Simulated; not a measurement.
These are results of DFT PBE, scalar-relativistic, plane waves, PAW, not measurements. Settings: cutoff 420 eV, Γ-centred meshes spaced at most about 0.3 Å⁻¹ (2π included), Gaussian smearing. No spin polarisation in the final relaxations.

These are static total energies at zero pressure. All come from trial cells, and lower structures may exist.

Question: Order these relaxed structures of SiGeC2 by energy, lowest first, with the energy over the lowest of them.
1.

Space group P-4m2 (No. 115). a = 3.178 Å, b = 3.178 Å, c = 4.487 Å, α = 90.00°, β = 90.00°, γ = 90.00°
```tsv
atom	site	symmetry	x	y	z
Si	1c	-4m2	0.5000	0.5000	0.5000
Ge	1a	-4m2	0.0000	0.0000	0.0000
C	2g	2mm.	0.5000	0.0000	0.2645
```

2.

Space group P3m1 (No. 156). a = 3.169 Å, b = 3.169 Å, c = 5.216 Å, α = 90.00°, β = 90.00°, γ = 120.00°
```tsv
atom	site	symmetry	x	y	z
Si	1b	3m.	0.3333	0.6667	0.0058
Ge	1c	3m.	0.6667	0.3333	0.5044
C	1b	3m.	0.3333	0.6667	0.3696
C	1c	3m.	0.6667	0.3333	0.8902
```

Answer: 1 (0 meV/atom), 2 (13 meV/atom). Forms: 1 Si and Ge ordered on zinc blende sites, P-4m2; 2 Si and Ge ordered on wurtzite sites, P3m1. Counting C atoms around Ge and Si (those within 1.25 times the shortest such distance or 1.15 times the sum of covalent radii): cell 1 has Si 4, Ge 4; cell 2 has Si 4, Ge 4. Even the lowest lies +0.13 eV/atom against the elements.

Cells relaxed within their symmetry can be saddle points. Some structure types and database cells were kept out of the candidates from the start, so a known form may be missing.

Time and hardware: of two of the runs behind this (PBE cell relaxation; inputs of 4 atoms), the shorter took 19 s of wall time and the longer 35 s, on one thread of Arm Neoverse V1. Launch command: `dft run input.yaml --threads 1 --pin off --max-ram 2560MiB --backend cpu --events-out ev --progress --plain --runs-dir out`. The hosts were shared with other jobs. The program was a development build.
